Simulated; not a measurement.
Theory: DFT PBE, scalar-relativistic, plane waves, PAW. All cells share a 420 eV cutoff and Γ-centred k meshes spaced at most about 0.3 Å⁻¹ (about 0.25 or finer for metals, 2π included). No spin polarisation.

These are static total energies at zero pressure.

Compare these two cells of Ti₂AlN₃, each relaxed at this level.

A. Space group I4/mmm (No. 139), tetragonal, a = 2.945 Å, c = 12.820 Å. Ti is surrounded by 6 N at 2.09–2.19 Å, 8 Ti at 2.91–2.95 Å and 4 Al at 3.02 Å; Al is surrounded by 6 N at 2.05–2.08 Å, 4 Al at 2.95 Å and 8 Ti at 3.02 Å; N on a site of symmetry 4mm has 1 Al at 2.05 Å and 5 Ti at 2.09–2.17 Å; around N on a site of symmetry 4/mmm lie 4 Al at 2.08 Å and 2 Ti at 2.19 Å.

B. Space group P-3m1 (No. 164), trigonal, a = 2.961 Å, c = 7.313 Å. Around Ti lie 6 N at 2.08–2.17 Å, 9 Ti at 2.91–2.96 Å and 3 Al at 3.01 Å; Al is surrounded by 6 N at 2.05 Å, 6 Al at 2.96 Å and 6 Ti at 3.01 Å; N on a site of symmetry -3m is surrounded by 6 Ti at 2.08 Å; around N on a site of symmetry 3m lie 3 Al at 2.05 Å and 3 Ti at 2.17 Å.

Question: Which placement of the atoms is lower in energy, and by how much?

Answer: B is lower, by 24 meV/atom. The two share one framework of sites and differ in which element sits where. A has Ti and Al ordered on rock salt sites, space group I4/mmm (No. 139), 9.3 Å³/atom and no gap on its mesh; B has Ti and Al ordered on rock salt sites, space group P-3m1 (No. 164), 9.3 Å³/atom and no gap. Counting N atoms around Al and Ti (those within 1.25 times the shortest such distance or 1.15 times the sum of covalent radii, 1.27 where that leaves under three), A and B both have Ti 6, Al 6. Both come from invented guesses. Shaken at random and relaxed again, B came back.

For metals, differences of a few meV/atom aren't resolved. Cells without such a test can be saddle points.
